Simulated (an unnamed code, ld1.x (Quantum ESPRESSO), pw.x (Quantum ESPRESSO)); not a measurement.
From atom to crystal: TM potential for Re (Z = 75)

Re, norm-conserving Troullier–Martins (Kleinman–Bylander form), made with ld1.x (Quantum ESPRESSO) 7.5 (LDA (PW92), scalar-relativistic). Core [Xe] 4f14, reference 5d5 6s1 6p0 (charge +1). Waves: 6s (bound): rc 2.25 bohr; 6p (bound, empty): rc 2.60 bohr; 5d (bound): rc 2.20 bohr. Local part: the d channel. Core correction: Bessel-smoothed model core inside 2.20 bohr.

Atomic tests: cutoffs needed: 35 Ry and 40 Ry (the cutoffs (Ry, on a coarse ladder) from which the occupation-weighted sum of valence levels, in a spherical-Bessel basis at the reference potential, stays within 10 and 1 mRy of its value at 400 Ry); ghost test: ghost states, extra bound levels that the all-electron valence spectrum of the same l lacks: s at -55.5 eV, p at -12.9 eV; a true bound ghost makes a file unfit for plane-wave use (spherical-Bessel basis up to 400 Ry, 20 bohr box); configuration tests: 1 of 9 tests not solved or not reliable.

Crystal test: fcc Re in pw.x 7.5, no spin, 15³ k-points, Fermi–Dirac smearing 0.01 Ry, cutoffs 50/200 Ry. The reference is all-electron LAPW (unnamed code) with the same functional, mesh and smearing; V0 and B0 come from Birch–Murnaghan fits to the pressures at five volumes. Errors are pseudo minus all-electron; Δ is the rms difference of the E(V) curves that follow from these fits, minima aligned, over ±6 % about the mean V0. Mesh and smearing are coarse, so the numbers serve the comparison and aren't converged zero-temperature values; the lattice is a test structure that the element need not adopt.

All-electron: a0 = 3.862 Å (V0 = 14.40 Å³/atom), B0 = 399.9 GPa.

Question: How far does the potential miss the all-electron equation of state?

Answer: mean pressure error (GPa): +50.13. The pressure does not cross zero within the volumes sampled, so no fit is given. This is a poor potential for the solid. Note: ghost states, extra bound levels that the all-electron valence spectrum of the same l lacks: s at -55.5 eV, p at -12.9 eV. A true bound ghost makes a file unfit for plane-wave use. Atomic configuration tests: 1 of 9 tests not solved or not reliable.

| V (Å³/atom) | P all-electron (GPa) | P pseudo (GPa) |
| --- | --- | --- |
| 13.650 | 23.89 | 75.60 |
| 14.009 | 11.55 | 62.71 |
| 14.368 | 0.76 | 51.09 |
| 14.727 | -8.68 | 40.62 |
| 15.086 | -16.93 | 31.20 |

Question: At the middle volume, how do free energy and pressure move when the wave cutoff is lowered (ecutrho kept at four times it)?

Answer:

```tsv
cutoff (Ry)	shift of F (meV/atom)	shift of P (GPa)
22	+511.3	-18.60
30	+230.1	-3.94
40	+51.1	-2.40
```

Input at the middle volume:

```
&control
  calculation='scf', prefix='x', pseudo_dir='./', outdir='./tmp', tstress=.true., disk_io='low'
/
&system
  ibrav=0, nat=1, ntyp=1, ecutwfc=50, ecutrho=200, nbnd=11,
  occupations='smearing', smearing='fd', degauss=0.01
/
&electrons
  conv_thr=1e-09, mixing_beta=0.4, electron_maxstep=70
/
ATOMIC_SPECIES
Re 1.0 Re.UPF
CELL_PARAMETERS angstrom
  0.00000000 1.92954735 1.92954735
  1.92954735 0.00000000 1.92954735
  1.92954735 1.92954735 0.00000000
ATOMIC_POSITIONS crystal
Re 0.0000 0.0000 0.0000
K_POINTS automatic
15 15 15 0 0 0
```

```bash
pw.x < Re.scf.in > Re.scf.out
```

Lines of the output:

```
Message from routine setup:
     using ibrav=0 with symmetry is DISCOURAGED, use correct ibrav instead
     lattice parameter (alat)  =       5.1567  a.u.
     unit-cell volume          =      96.9601 (a.u.)^3
     number of electrons       =         7.00
     number of Kohn-Sham states=           11
     kinetic-energy cutoff     =      50.0000  Ry
     charge density cutoff     =     200.0000  Ry
     scf convergence threshold =      1.0E-09
     Exchange-correlation= PW
     number of k points=   120  Fermi-Dirac smearing, width (Ry)=  0.0100
     iteration #  1     ecut=    50.00 Ry     beta= 0.40
     total energy              =     -33.38778378 Ry
     estimated scf accuracy    <       2.17903254 Ry
     iteration #  2     ecut=    50.00 Ry     beta= 0.40
     total energy              =     -32.96304595 Ry
     estimated scf accuracy    <       0.65685873 Ry
     iteration #  3     ecut=    50.00 Ry     beta= 0.40
     total energy              =     -33.00994801 Ry
     estimated scf accuracy    <       0.00700735 Ry
     iteration #  4     ecut=    50.00 Ry     beta= 0.40
     total energy              =     -33.01016397 Ry
     estimated scf accuracy    <       0.00042896 Ry
     iteration #  5     ecut=    50.00 Ry     beta= 0.40
     total energy              =     -33.01023567 Ry
     estimated scf accuracy    <       0.00004884 Ry
     iteration #  6     ecut=    50.00 Ry     beta= 0.40
     total energy              =     -33.01024065 Ry
     estimated scf accuracy    <       0.00000097 Ry
     iteration #  7     ecut=    50.00 Ry     beta= 0.40
     total energy              =     -33.01024045 Ry
     estimated scf accuracy    <       0.00000051 Ry
     iteration #  8     ecut=    50.00 Ry     beta= 0.40
     total energy              =     -33.01024048 Ry
     estimated scf accuracy    <       0.00000003 Ry
     iteration #  9     ecut=    50.00 Ry     beta= 0.40
     the Fermi energy is    16.3712 ev
!    total energy              =     -33.01024049 Ry
     estimated scf accuracy    <          3.8E-10 Ry
     smearing contrib. (-TS)   =      -0.00354968 Ry
     The total energy is F=E-TS. E is the sum of the following terms:
     one-electron contribution =       8.86481335 Ry
     hartree contribution      =       2.80937304 Ry
     xc contribution           =     -13.87468270 Ry
     ewald contribution        =     -30.80619449 Ry
     convergence has been achieved in   9 iterations
          total   stress  (Ry/bohr**3)                   (kbar)     P=      510.90
```

The run at the middle volume (120 k-points, 9 iterations) took about 10 s on one core of a shared host (Neoverse-V1, 32 threads, 247 GiB, load 24).
